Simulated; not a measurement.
## Mn4Co4Si3P: input and output of an SCF run

Mn4Co4Si3P is taken as a small cell with a point defect and displaced atoms (not relaxed), 12 atoms in the cell.

Method: DFT, PBE, PAW, plane waves, scalar-relativistic.

Input:

```yaml
crystal:
  lattice:
    - [5.78615, -0.002376, 0.025566]
    - [-0.001496, 3.749749, -0.00222]
    - [0.029924, -0.004127, 6.880809]
  atoms:
    - { symbol: Mn, position: [0.969312, 0.248971, 0.17094] }
    - { symbol: Mn, position: [0.518113, 0.768651, 0.67109] }
    - { symbol: Mn, position: [0.480071, 0.235897, 0.32343] }
    - { symbol: Mn, position: [0.022979, 0.745976, 0.830647] }
    - { symbol: Co, position: [0.162949, 0.24281, 0.56603] }
    - { symbol: Co, position: [0.315289, 0.746977, 0.073568] }
    - { symbol: Co, position: [0.659365, 0.250232, 0.921766] }
    - { symbol: Co, position: [0.816316, 0.748473, 0.434868] }
    - { symbol: Si, position: [0.770931, 0.25373, 0.618088] }
    - { symbol: P, position: [0.737058, 0.716368, 0.114829] }
    - { symbol: Si, position: [0.279136, 0.219244, 0.895279] }
    - { symbol: Si, position: [0.224832, 0.752277, 0.380745] }
hamiltonian:
  xc: pbe
  pseudopotentials: { kind: paw }
basis:
  ecutwfc: 420
kpoints:
  mp_grid: { grid: [3, 4, 2] }
scf:
  occupations: { method: fermi_dirac, width: 0.02 }
  lower_state_search: "off"
  algorithm: density_mixing
  max_iter: 50
  mixing: { algorithm: anderson, beta: 1.0, globalisation: backtrack }
output:
  forces: true
  stress: true
```

Launched as:
```sh
dft run input.yaml --threads 2 --pin off --max-ram 5120MiB --backend cpu --events-out ev --progress --plain --runs-dir out
```

Output (shortened):

```
Pseudopotentials: kind: paw
Pseudopotential: Mn, paw, valence charge 15, recommended cutoff 420 eV (normal), Mn.paw
Pseudopotential: Co, paw, valence charge 17, recommended cutoff 420 eV (normal), Co.paw
Pseudopotential: Si, paw, valence charge 4, recommended cutoff 420 eV (normal), Si.paw
Pseudopotential: P, paw, valence charge 5, recommended cutoff 420 eV (normal), P.paw
Functional definition: PBE
Crystal: 12 atoms, lattice volume = 149.287 Å³
Basis set: ecut = 420 eV, 2931 PW (Γ), exchange–correlation on 80×54×96 points (8 copies of the dense FFT grid, shifted against one another)
Bands: 86, of which v1, the nominal top of the filled ones, is band 73 counted from 1 (72 counted from 0)
Symmetry: 1 space group operations
Space group: P1 (ITA 1), of the structure as read, at distance tolerance 5.3e-5 Å
k-points: 14 of 24 (time reversal used)
Non-local potential: Mn, projectors of the file, l = 0: 3, l = 1: 2, l = 2: 3, l = 3: 1
Non-local potential: Co, projectors of the file, l = 0: 3, l = 1: 2, l = 2: 3, l = 3: 1
Non-local potential: Si, projectors of the file, l = 0: 2, l = 1: 2, l = 2: 2
Non-local potential: P, projectors of the file, l = 0: 2, l = 1: 2, l = 2: 2
Initial density: superposition of atomic densities (neutral atoms: chi_scale 0, normalization atom), corrected by the library's trained network
Initial wavefunctions: pseudopotential atomic-orbital guess
Functional: x = pbe(κ = 0.804, μ = 0.2195149727645171), c = pbe(β = 0.06672455060314922)
SCF iter   1: F=—  HF=-38764.320364 eV  |F-HF|=—  |Δ(HF+E_count)|=         —  Δρ=1.15e-2  dr2=1.96e-1  ethr=3.10e-3  ⟨swp⟩=6.2  Hψ=4158  notcnv=0
preconditioner: auto → Kerker (q_TF=auto, 2.715 Å⁻¹)  [metal: Δε(μ)=0.009 eV  Ē_g=4.202 eV  σ=0.020 eV  W_gap=0.11  n_scr=50 (ndim 8)  ℏωp=27.4 eV  f_vac=0.000  D(μ)=29.84/eV (n_scr^D=560)]
SCF iter   2: F=-38739.430518 eV  HF=-38764.972756 eV  |F-HF|=2.55e1  |Δ(HF+E_count)|=   6.52e-1  Δρ=1.22e-1  dr2=2.68e1  ethr=4.05e-5  ⟨swp⟩=3.4  Hψ=2708  notcnv=0  defer=32  κ⁻¹=1.0e0(r=1)
SCF iter   3: F=-38763.409194 eV  HF=-38764.336436 eV  |F-HF|=9.27e-1  |Δ(HF+E_count)|=   6.36e-1  Δρ=2.29e-2  dr2=9.69e-1  ethr=4.05e-5  ⟨swp⟩=4.5  Hψ=2639  notcnv=0  defer=32  κ⁻¹=1.9e-2(r=2)
SCF iter   4: F=-38763.835506 eV  HF=-38764.326640 eV  |F-HF|=4.91e-1  |Δ(HF+E_count)|=   9.80e-3  Δρ=1.73e-2  dr2=5.15e-1  ethr=4.05e-5  ⟨swp⟩=2.7  Hψ=1707  notcnv=0  defer=33  κ⁻¹=2.8e-3(r=3)
SCF iter   5: F=-38763.823514 eV  HF=-38764.325668 eV  |F-HF|=5.02e-1  |Δ(HF+E_count)|=   9.72e-4  Δρ=1.78e-2  dr2=5.30e-1  ethr=4.05e-5  ⟨swp⟩=2.1  Hψ=1713  notcnv=0  defer=33
step globalisation rejected the trial step at iteration 5: rewound and re-committed at α = 0.500 (was 1.000); the next pass re-solves the rescaled trial
SCF iter   5: F=-38764.144649 eV  HF=-38764.320093 eV  |F-HF|=1.75e-1  |Δ(HF+E_count)|=   6.55e-3  Δρ=1.16e-2  dr2=1.86e-1  ethr=4.05e-5  ⟨swp⟩=2.0  Hψ=1320  notcnv=0  defer=33  κ⁻¹=1.5e-3(r=4)
SCF iter   6: F=-38764.255095 eV  HF=-38764.315778 eV  |F-HF|=6.07e-2  |Δ(HF+E_count)|=   4.32e-3  Δρ=6.22e-3  dr2=6.35e-2  ethr=3.84e-5  ⟨swp⟩=2.0  Hψ=1327  notcnv=0  defer=33  κ⁻¹=9.8e-4(r=5)
SCF iter   7: F=-38764.281307 eV  HF=-38764.314813 eV  |F-HF|=3.35e-2  |Δ(HF+E_count)|=   9.65e-4  Δρ=4.22e-3  dr2=3.47e-2  ethr=1.31e-5  ⟨swp⟩=2.0  Hψ=1407  notcnv=0  defer=33  κ⁻¹=2.7e-4(r=6)
SCF iter   8: F=-38764.262984 eV  HF=-38764.314891 eV  |F-HF|=5.19e-2  |Δ(HF+E_count)|=   7.81e-5  Δρ=5.41e-3  dr2=5.46e-2  ethr=7.18e-6  ⟨swp⟩=2.0  Hψ=1407  notcnv=0  defer=33
step globalisation rejected the trial step at iteration 8: rewound and re-committed at α = 0.275 (was 0.697); the next pass re-solves the rescaled trial
SCF iter   8: F=-38764.295961 eV  HF=-38764.314446 eV  |F-HF|=1.85e-2  |Δ(HF+E_count)|=   3.66e-4  Δρ=3.44e-3  dr2=1.94e-2  ethr=7.18e-6  ⟨swp⟩=2.0  Hψ=1323  notcnv=0  defer=33  κ⁻¹=2.1e-4(r=7)
SCF iter   9: F=-38764.304292 eV  HF=-38764.314085 eV  |F-HF|=9.79e-3  |Δ(HF+E_count)|=   3.61e-4  Δρ=2.44e-3  dr2=1.03e-2  ethr=4.02e-6  ⟨swp⟩=1.0  Hψ=1185  notcnv=0  defer=33  κ⁻¹=1.3e-5(r=7)
SCF iter  10: F=-38764.307970 eV  HF=-38764.313897 eV  |F-HF|=5.93e-3  |Δ(HF+E_count)|=   1.88e-4  Δρ=1.96e-3  dr2=6.30e-3  ethr=2.13e-6  ⟨swp⟩=2.0  Hψ=1458  notcnv=0  defer=33  κ⁻¹=3.8e-4(r=7)
SCF iter  11: F=-38764.311978 eV  HF=-38764.313848 eV  |F-HF|=1.87e-3  |Δ(HF+E_count)|=   4.92e-5  Δρ=1.20e-3  dr2=1.96e-3  ethr=1.30e-6  ⟨swp⟩=1.8  Hψ=1234  notcnv=0  defer=33  κ⁻¹=1.4e-4(r=7)
SCF iter  12: F=-38764.312967 eV  HF=-38764.313772 eV  |F-HF|=8.05e-4  |Δ(HF+E_count)|=   7.63e-5  Δρ=6.86e-4  dr2=8.43e-4  ethr=4.06e-7  ⟨swp⟩=1.1  Hψ=1183  notcnv=0  defer=33  κ⁻¹=3.6e-4(r=7)
SCF iter  13: F=-38764.244747 eV  HF=-38764.314977 eV  |F-HF|=7.02e-2  |Δ(HF+E_count)|=   1.21e-3  Δρ=6.12e-3  dr2=7.36e-2  ethr=1.74e-7  ⟨swp⟩=2.0  Hψ=2077  notcnv=0  defer=33
step globalisation rejected the trial step at iteration 13: rewound and re-committed at α = 0.063 (was 1.000); the next pass re-solves the rescaled trial
SCF iter  13: F=-38764.313280 eV  HF=-38764.313766 eV  |F-HF|=4.86e-4  |Δ(HF+E_count)|=   5.83e-6  Δρ=5.59e-4  dr2=5.11e-4  ethr=1.74e-7  ⟨swp⟩=2.0  Hψ=2061  notcnv=0  defer=33  κ⁻¹=1.3e-3(r=7)
SCF iter  14: F=-38764.313444 eV  HF=-38764.313761 eV  |F-HF|=3.17e-4  |Δ(HF+E_count)|=   4.64e-6  Δρ=4.98e-4  dr2=3.40e-4  ethr=1.06e-7  ⟨swp⟩=1.9  Hψ=1521  notcnv=0  defer=33  κ⁻¹=2.0e-3(r=7)
SCF iter  15: F=-38764.313578 eV  HF=-38764.313757 eV  |F-HF|=1.79e-4  |Δ(HF+E_count)|=   4.21e-6  Δρ=3.62e-4  dr2=1.91e-4  ethr=7.03e-8  ⟨swp⟩=2.0  Hψ=1453  notcnv=0  defer=33  κ⁻¹=3.8e-3(r=7)
SCF iter  16: F=-38764.313676 eV  HF=-38764.313754 eV  |F-HF|=7.84e-5  |Δ(HF+E_count)|=   2.84e-6  Δρ=2.63e-4  dr2=8.43e-5  ethr=3.95e-8  ⟨swp⟩=1.0  Hψ=1185  notcnv=0  defer=33  κ⁻¹=1.5e-3(r=7)
SCF iter  17: F=-38764.313724 eV  HF=-38764.313751 eV  |F-HF|=2.63e-5  |Δ(HF+E_count)|=   3.67e-6  Δρ=1.40e-4  dr2=2.86e-5  ethr=1.74e-8  ⟨swp⟩=2.0  Hψ=1591  notcnv=0  defer=33  κ⁻¹=1.1e-3(r=7)
SCF iter  18: F=-38764.313737 eV  HF=-38764.313750 eV  |F-HF|=1.34e-5  |Δ(HF+E_count)|=   5.25e-7  Δρ=9.41e-5  dr2=1.44e-5  ethr=5.92e-9  ⟨swp⟩=2.0  Hψ=1467  notcnv=0  defer=33  κ⁻¹=2.6e-3(r=7)
SCF iter  19: F=-38764.313640 eV  HF=-38764.313752 eV  |F-HF|=1.12e-4  |Δ(HF+E_count)|=   1.53e-6  Δρ=2.25e-4  dr2=1.16e-4  ethr=2.99e-9  ⟨swp⟩=2.0  Hψ=1580  notcnv=0  defer=33  κ⁻¹=6.9e-3(r=7)
SCF iter  20: F=-38764.313694 eV  HF=-38764.313751 eV  |F-HF|=5.64e-5  |Δ(HF+E_count)|=   1.03e-6  Δρ=1.55e-4  dr2=5.85e-5  ethr=2.99e-9  ⟨swp⟩=1.1  Hψ=1192  notcnv=0  defer=33  κ⁻¹=3.8e-3(r=7)
SCF iter  21: F=-38764.313718 eV  HF=-38764.313750 eV  |F-HF|=3.26e-5  |Δ(HF+E_count)|=   3.19e-7  Δρ=1.31e-4  dr2=3.41e-5  ethr=2.99e-9  ⟨swp⟩=2.1  Hψ=1462  notcnv=0  defer=33  κ⁻¹=5.5e-3(r=7)
step globalisation disarmed at iteration 21: the step's free-energy change, less the Fermi level times any change in the excess electrons, stayed within twice the acceptance tolerance (the run's energy gate floored by the diagonalisation error budget — two endpoints, one tolerance each) or the on-site residual pla [...]
SCF iter  22: F=—  HF=-38764.313750 eV  |F-HF|=—  |Δ(HF+E_count)|=   2.85e-7  Δρ=9.73e-5  dr2=1.84e-5  ethr=2.99e-9  ⟨swp⟩=2.0  Hψ=1520  notcnv=0  defer=33  κ⁻¹=6.6e-3(r=7)
SCF iter  23: F=—  HF=-38764.313751 eV  |F-HF|=—  |Δ(HF+E_count)|=   7.02e-7  Δρ=1.77e-4  dr2=5.83e-5  ethr=2.99e-9  ⟨swp⟩=2.0  Hψ=1585  notcnv=0  defer=33  κ⁻¹=6.3e-3(r=7)
SCF iter  24: F=—  HF=-38764.313750 eV  |F-HF|=—  |Δ(HF+E_count)|=   5.69e-7  Δρ=1.19e-4  dr2=2.86e-5  ethr=2.99e-9  ⟨swp⟩=2.0  Hψ=1557  notcnv=0  defer=33  κ⁻¹=2.0e-2(r=7)
SCF iter  25: F=—  HF=-38764.313750 eV  |F-HF|=—  |Δ(HF+E_count)|=   2.79e-7  Δρ=8.07e-5  dr2=1.31e-5  ethr=2.99e-9  ⟨swp⟩=1.6  Hψ=1218  notcnv=0  defer=33  κ⁻¹=1.1e-2(r=7)
SCF iter  26: F=—  HF=-38764.313752 eV  |F-HF|=—  |Δ(HF+E_count)|=   2.21e-6  Δρ=2.35e-4  dr2=8.75e-5  ethr=2.70e-9  ⟨swp⟩=2.0  Hψ=2155  notcnv=0  defer=33  κ⁻¹=2.7e-3(r=7)
SCF iter  27: F=—  HF=-38764.313750 eV  |F-HF|=—  |Δ(HF+E_count)|=   2.49e-6  Δρ=1.92e-5  dr2=8.22e-7  ethr=2.70e-9  ⟨swp⟩=2.0  Hψ=1642  notcnv=0  defer=33  κ⁻¹=3.8e-3(r=7)
SCF iter  28: F=—  HF=-38764.313750 eV  |F-HF|=—  |Δ(HF+E_count)|=   5.98e-8  Δρ=3.81e-5  dr2=2.18e-6  ethr=1.70e-10  ⟨swp⟩=2.0  Hψ=1971  notcnv=0  defer=33  κ⁻¹=1.1e-2(r=7)
SCF iter  29: F=—  HF=-38764.313750 eV  |F-HF|=—  |Δ(HF+E_count)|=   9.35e-8  Δρ=5.37e-5  dr2=3.78e-6  ethr=1.70e-10  ⟨swp⟩=2.0  Hψ=2200  notcnv=0  defer=33  κ⁻¹=4.6e-3(r=7)
SCF iter  30: F=—  HF=-38764.313750 eV  |F-HF|=—  |Δ(HF+E_count)|=   8.15e-8  Δρ=4.77e-5  dr2=4.22e-6  ethr=1.70e-10  ⟨swp⟩=2.0  Hψ=2201  notcnv=0  defer=33  κ⁻¹=4.3e-3(r=7)
SCF iter  31: F=—  HF=-38764.313750 eV  |F-HF|=—  |Δ(HF+E_count)|=   5.07e-8  Δρ=5.96e-5  dr2=5.48e-6  ethr=1.70e-10  ⟨swp⟩=2.0  Hψ=2199  notcnv=0  defer=33  κ⁻¹=4.1e-3(r=7)
[... 6 iterations left out ...]
SCF iter  38: F=—  HF=-38764.313750 eV  |F-HF|=—  |Δ(HF+E_count)|=   5.27e-9  Δρ=2.41e-5  dr2=7.47e-7  ethr=1.06e-10  ⟨swp⟩=2.0  Hψ=1574  notcnv=0  defer=33  κ⁻¹=2.3e-2(r=7)
SCF iter  39: F=—  HF=-38764.313750 eV  |F-HF|=—  |Δ(HF+E_count)|=   7.16e-8  Δρ=5.01e-5  dr2=4.68e-6  ethr=1.06e-10  ⟨swp⟩=2.0  Hψ=2201  notcnv=0  defer=33  κ⁻¹=7.0e-3(r=7)
SCF iter  40: F=—  HF=-38764.313750 eV  |F-HF|=—  |Δ(HF+E_count)|=   9.13e-9  Δρ=5.37e-5  dr2=4.44e-6  ethr=1.06e-10  ⟨swp⟩=2.0  Hψ=2200  notcnv=0  defer=33  κ⁻¹=1.2e-2(r=7)
SCF iter  41: F=—  HF=-38764.313750 eV  |F-HF|=—  |Δ(HF+E_count)|=   2.54e-8  Δρ=4.69e-5  dr2=3.72e-6  ethr=1.06e-10  ⟨swp⟩=2.0  Hψ=2199  notcnv=0  defer=33  κ⁻¹=8.1e-3(r=7)
SCF iter  42: F=—  HF=-38764.313750 eV  |F-HF|=—  |Δ(HF+E_count)|=   1.09e-8  Δρ=4.30e-5  dr2=3.01e-6  ethr=1.06e-10  ⟨swp⟩=2.0  Hψ=2171  notcnv=0  defer=33  κ⁻¹=2.3e-2(r=7)
SCF iter  43: F=—  HF=-38764.313750 eV  |F-HF|=—  |Δ(HF+E_count)|=   4.41e-9  Δρ=4.28e-5  dr2=3.54e-6  ethr=1.06e-10  ⟨swp⟩=2.0  Hψ=1664  notcnv=0  defer=33  κ⁻¹=1.6e-2(r=7)
SCF iter  44: F=—  HF=-38764.313750 eV  |F-HF|=—  |Δ(HF+E_count)|=   1.40e-8  Δρ=3.94e-5  dr2=2.64e-6  ethr=1.06e-10  ⟨swp⟩=2.0  Hψ=1600  notcnv=0  defer=33  κ⁻¹=2.0e-2(r=7)
SCF iter  45: F=—  HF=-38764.313750 eV  |F-HF|=—  |Δ(HF+E_count)|=   6.34e-8  Δρ=8.08e-6  dr2=1.34e-7  ethr=1.06e-10  ⟨swp⟩=1.0  Hψ=2878  notcnv=0  κ⁻¹=1.3e-1(r=7)
SCF iter  46: F=—  HF=-38764.313750 eV  |F-HF|=—  |Δ(HF+E_count)|=   2.02e-8  Δρ=1.75e-5  dr2=4.62e-7  ethr=2.07e-11  ⟨swp⟩=4.0  Hψ=3630  notcnv=0  κ⁻¹=3.6e-2(r=7)
SCF iter  47: F=—  HF=-38764.313750 eV  |F-HF|=—  |Δ(HF+E_count)|=   2.85e-8  Δρ=3.28e-5  dr2=1.62e-6  ethr=2.77e-11  ⟨swp⟩=1.0  Hψ=3449  notcnv=0  κ⁻¹=2.6e-2(r=7)
Error: did not converge after 50 iterations: dr2 = 1.62e-6 (threshold 1.00e-7), under the density mixer `anderson` [...]
```

Spin is off, though the compound may be magnetic.

The run took 49 s on 2 threads of Arm Neoverse V1, with other jobs on the host, peak memory 0.45 GiB.
